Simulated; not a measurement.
HfSi, a known structure type with other elements, at an estimated volume

```xyz
2
Lattice="-0.0020 2.5973 2.5989 2.5975 -0.0012 2.5981 2.5979 2.5970 -0.0017" Properties=species:S:1:pos:R:3 pbc="T T T"
Hf    5.0941    5.1014    5.1592
Si    2.7245    2.7648    2.6508
```

Level: r2SCAN, no spin polarisation; 500 eV; 6×6×6 Γ-centred mesh; fermi-dirac occupations (width 0.1 eV); the program, fixed geometry.

Q: Which atom feels the largest force, and which way?

A: The largest is on Si2 (and as large on other atoms): 4.59 eV/Å, components (-2.85, -3.47, -0.94). It makes 133° with the line to a nearest neighbour, Hf1 at 2.35 Å.

Q: What is the formation energy?

A: -0.13 eV an atom against the elements' usual phases (free molecules for gases, crystals otherwise, with no correction for O₂ or N₂), so it is bound against them; other compounds may still compete. Relaxing would lower it.

Q: Metal or insulator?

A: It is a metal, with about 0.05 states/eV a cell as the mean within 0.25 eV of the Fermi level, mostly Hf d (50 %) and Si p (47 %).

Q: How is the charge shared?

A: Bader charges in e: Hf +1.35, Si -1.35. In the mean Hf gives up most and Si takes most.

Q: Is the cell too large or too small?

A: The pressure is 20.3 GPa (compression positive), so with the atoms held at these fractions the cell would first expand; the forces are large, so a full relaxation may end otherwise. The principal stresses 9.9, 18.7, 32.2 GPa differ, so its shape would change too.

Origin: a known structure type with other elements, at an estimated volume, so it need not be a known compound. Caveats: the k mesh is coarse if the cell is a metal; atoms or cell far from equilibrium.

Run time: the run behind this (2 atoms in its input) needed 54 s of wall time on one thread of Arm Neoverse V1. The command was `dft run input.yaml --threads 1 --pin off --max-ram 2560MiB --backend cpu --events-out ev --progress --plain --runs-dir out`. The host was shared with other jobs. The program was a development build.
